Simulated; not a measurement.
# ThCr2Si2-type LaRu2Si2

Computed with an electronic-structure code (plane waves, PAW, 420 eV cutoff): PBE, scalar-relativistic, no spin polarisation, 10×10×10 k-mesh, Gaussian smearing of 0.05 eV; PAW files: the program's generated set soft_2.

```cif
data_structure
_symmetry_space_group_name_H-M 'I4/mmm'
_symmetry_Int_Tables_number 139
_cell_length_a 4.2390
_cell_length_b 4.2390
_cell_length_c 9.9966
_cell_angle_alpha 90.000
_cell_angle_beta 90.000
_cell_angle_gamma 90.000
_cell_volume 179.63
loop_
_atom_site_label
_atom_site_type_symbol
_atom_site_symmetry_multiplicity
_atom_site_Wyckoff_symbol
_atom_site_fract_x
_atom_site_fract_y
_atom_site_fract_z
_atom_site_occupancy
La1 La 2 a 0.00000 0.00000 0.00000 1
Ru1 Ru 4 d 0.00000 0.50000 0.25000 1
Si1 Si 4 e 0.00000 0.00000 0.36096 1
```

The Crystallography Open Database holds a cell of this formula and space group, from which this one stands far in volume, proportions or bonds. The database's entry of this formula in the relaxed cell's space group, I4/mmm, has axes of 4.220 × 4.220 × 9.951 Å and 17.72 Å³/atom (1983), the relaxed one 4.239 × 4.239 × 9.997 Å and 17.96.

The cell above was scaled in volume, and shape and atoms were relaxed at each volume within its symmetry. Energies are counted from the cell above.

Cell and atoms are those of this level's equilibrium.

```json
{"V (Å³/atom)": "16.975", "ΔE (meV/atom)": "22.82", "P from the stress (GPa)": "7.93"}
{"V (Å³/atom)": "17.245", "ΔE (meV/atom)": "11.61", "P from the stress (GPa)": "5.46"}
{"V (Å³/atom)": "17.604", "ΔE (meV/atom)": "2.75", "P from the stress (GPa)": "2.53"}
{"V (Å³/atom)": "17.963", "ΔE (meV/atom)": "0.00", "P from the stress (GPa)": "0.01"}
{"V (Å³/atom)": "18.323", "ΔE (meV/atom)": "2.53", "P from the stress (GPa)": "-2.18"}
{"V (Å³/atom)": "18.682", "ΔE (meV/atom)": "9.61", "P from the stress (GPa)": "-4.05"}
{"V (Å³/atom)": "19.221", "ΔE (meV/atom)": "27.29", "P from the stress (GPa)": "-6.36"}
{"V (Å³/atom)": "19.760", "ΔE (meV/atom)": "51.97", "P from the stress (GPa)": "-8.22"}
```

Problem. Do the energies and the pressures agree? Compare −ΔE/ΔV between neighbouring points (1 meV/Å³ = 0.1602 GPa) with the mean of their pressures.

Solution. 
```tsv
interval (Å³/atom)	−ΔE/ΔV (GPa)	mean P (GPa)
16.98 to 17.24	6.7	6.7
17.24 to 17.60	4.0	4.0
17.60 to 17.96	1.2	1.3
17.96 to 18.32	-1.1	-1.1
18.32 to 18.68	-3.2	-3.1
18.68 to 19.22	-5.3	-5.2
19.22 to 19.76	-7.3	-7.3
```
They differ by 0.05 GPa at most.

Problem. What do the two routes give for V0, B0 and B0′?

Solution. A third-order Birch–Murnaghan fit of the energies: V0 = 17.96 Å³/atom, B0 = 117 GPa, B0′ = 6.4. A polynomial of P in ln V, with B = −dP/d ln V at P = 0: V0 = 17.96 Å³/atom, B0 = 117 GPa, B0′ = 6.4.

B0·V0 = 117.3 GPa × 17.96 Å³ = 13.15 eV/atom sets the scale: near the minimum ΔE ≈ ½ B0 V0 x², with x = V/V0 − 1, and a pressure of 1.2 GPa squeezes the volume by about 1 %. At the ends of the curve: x = −5.5 % predicts 19.8 meV/atom and the run gives 22.8; x = +10.0 % predicts 65.9 meV/atom and the run gives 52.0. The lopsidedness is anharmonic: atoms resist being pushed together more than being pulled apart.

For elements this heavy, spin–orbit coupling would shift levels and gaps; it isn't included here. The cell is a metal with an odd number of electrons, and spin polarisation wasn't tried.

The energy and stress routes give the same equilibrium volume and a bulk modulus of 117 GPa, so the curve is internally consistent, though this doesn't test the functional itself. The stiffness probably comes mainly from the Ru–Si layers, where Ru 4d and Si 3p states form covalent bonds, while electropositive La acts largely as a donor and spacer. The Si–Si contact along c is clearly longer than a normal single bond and so at most weak. Its easy stretching may contribute to the rapid softening on expansion expressed by B0′ = 6.4.

Both axes exceed the database values slightly and by almost the same fraction, in line with PBE's usual mild underbinding. The reported mismatch with that entry therefore can't lie in volume or proportions; it would have to come from the silicon height, the structure's only free internal coordinate. Without the axial ratio at each volume, the curve doesn't show whether the compound compresses more easily along c than within the layers.

Wall times with 5 atoms in the input, where recorded: PBE fixed-volume relaxation (7 runs), 20 to 26 s each; PBE single point, 31 s. They ran on 4 threads of Arm Neoverse V1. Launch command: `dft run input.yaml --threads 4 --pin off --max-ram 8192MiB --backend cpu --events-out ev --progress --plain --runs-dir out`. The times give a sense of scale, and aren't a controlled comparison. The hosts were shared, so the times are rough. The program was a development build.
